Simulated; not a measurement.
Method: DFT PBE, scalar-relativistic, plane waves, PAW. Settings: cutoff 420 eV, Γ-centred meshes spaced at most about 0.3 Å⁻¹ (2π included), Gaussian smearing. No spin polarisation.

Temperature and zero-point effects are left out. Both are relaxed sheets, periodic along a and b.

Compare these two cells of HgS, each relaxed at this level.

A.

```cif
data_structure
_symmetry_space_group_name_H-M 'P 1'
_symmetry_Int_Tables_number 1
_cell_length_a 4.2681
_cell_length_b 4.2691
_cell_length_c 27.0485
_cell_angle_alpha 90.000
_cell_angle_beta 90.000
_cell_angle_gamma 119.513
_cell_volume 428.90
loop_
_atom_site_label
_atom_site_type_symbol
_atom_site_fract_x
_atom_site_fract_y
_atom_site_fract_z
_atom_site_occupancy
Hg1 Hg 0.28921 0.10341 0.29566 1
S1 S 0.95254 0.44028 0.29587 1
```

B.

```cif
data_structure
_symmetry_space_group_name_H-M 'P 1'
_symmetry_Int_Tables_number 1
_cell_length_a 4.5398
_cell_length_b 4.5398
_cell_length_c 29.2506
_cell_angle_alpha 90.000
_cell_angle_beta 90.000
_cell_angle_gamma 90.000
_cell_volume 602.85
loop_
_atom_site_label
_atom_site_type_symbol
_atom_site_fract_x
_atom_site_fract_y
_atom_site_fract_z
_atom_site_occupancy
Hg1 Hg 0.00000 0.00000 0.29059 1
Hg2 Hg 0.50000 0.50000 0.29059 1
S1 S 0.00000 0.50000 0.33935 1
S2 S 0.50000 0.00000 0.24184 1
```

Task: Which would you expect to be lower, and how large is the difference?

Result: A is lower, by 147 meV/atom. A has layer group cm2m (No. 35), 7.9 Å²/atom and a gap of 0.12 eV on its mesh; B has layer group p4/nmm (No. 64), 5.2 Å²/atom and a gap of 0.71 eV. Counting S atoms around Hg (those within 1.25 times the shortest such distance or 1.15 times the sum of covalent radii), A has Hg 3 and B has Hg 4. In A, Hg at height 0.00 Å has 3 S at 2.46–2.48 Å; S at height 0.01 Å has 3 Hg at 2.46–2.48 Å. In B, Hg at height 1.43 Å has 4 S at 2.68 Å; S at height 2.85 Å has 4 Hg at 2.68 Å. Both come from invented guesses. Shaken at random and relaxed again, A falls into a cell with layer group pm2_1n (No. 32), 59 meV/atom lower and the lowest form computed, so it is a saddle point or a shallow minimum.

Spin–orbit coupling, which can matter for Hg, is left out. Kohn–Sham gaps at this level usually fall short of measured ones. The missing spin–orbit coupling can work the other way here. Cells without such a test can be saddle points. Some candidate types were left out of the draw beforehand, so a known form may be missing.
